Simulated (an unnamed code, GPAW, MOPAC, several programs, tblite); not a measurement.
CrTe2 (2H monolayer) from semi-empirical methods to plane-wave DFT

CrTe2 (2H monolayer), relaxed with r2SCAN in the unnamed code, was computed with several methods. The sheet's in-plane cell has a = 3.486 Å, b = 3.486 Å (γ = 120.0°), and its outermost atoms lie 3.37 Å apart along the normal. Cr has 6 Te at 2.63 Å; Te has 3 Cr at 2.63 Å. Values at 0 K without nuclear motion; spin polarisation is off, and the phase may be a hypothetical one.

```cif
data_structure
_symmetry_space_group_name_H-M 'P 1'
_symmetry_Int_Tables_number 1
_cell_length_a 3.4864
_cell_length_b 3.4864
_cell_length_c 31.0454
_cell_angle_alpha 90.000
_cell_angle_beta 90.000
_cell_angle_gamma 120.000
_cell_volume 326.81
loop_
_atom_site_label
_atom_site_type_symbol
_atom_site_fract_x
_atom_site_fract_y
_atom_site_fract_z
_atom_site_occupancy
Cr1 Cr 0.33333 0.66667 0.28990 1
Te1 Te 0.66667 0.33333 0.34418 1
Te2 Te 0.66667 0.33333 0.23562 1
```
The sheet repeats along a and b alone.

Gaps and times are for a single point on this cell. Times are rough, from shared hosts (Arm Neoverse V1), and each method has its own mesh and cell size. A dagger marks a closed or tiny gap in a crystal that DFT finds insulating: a failure of the method or a wrong SCF state. PM7 (MOPAC): levels, charges or heat of formation failed a check of plausibility, so no values are given. PM6 (MOPAC), PM7 (MOPAC), GFN1-xTB (tblite), GFN2-xTB (tblite) treat a cluster of cells at its zone centre, which samples few k points: where these miss a band edge, the gap comes out too large for that reason alone. Gaps from k meshes are read at a limited set of points (mesh, symmetry points, PBE's band edges), so each method's own least gap may be somewhat smaller. xTB and the PM methods were fitted mostly to molecules, and can miss a solid's gap by electronvolts. Minimal bases can be far off for gaps. The open d shell was run without spin, which may not be the ground state of these methods, hybrids least of all. GLLB-SC's gap includes the derivative discontinuity. d marks a direct gap, i an indirect one (no mark: not told apart), a dash a value that wasn't computed or didn't pass its checks.

```csv
method,kind,gap (eV),atoms computed,processor time
PM7 (MOPAC),semi-empirical,–,27,
GFN1-xTB (tblite),tight binding,0.10†,27,
GFN2-xTB (tblite),tight binding,0.03†,27,
light PBE (260 eV and a coarse mesh),light plane-wave,0.51 d,3,5.4 s
PBE/single zeta (GPAW),small basis,0.43 i,3,
PBE,semilocal,0.52 d,3,20 s
PM6 (MOPAC),semi-empirical,3.98,27,
r2SCAN,semilocal,0.56 d,3,52 s
GLLB-SC (GPAW),model potential,0.70,3,
```

No spin-orbit coupling is included; it can move band edges with weight on the heavy atoms by tenths of an eV.
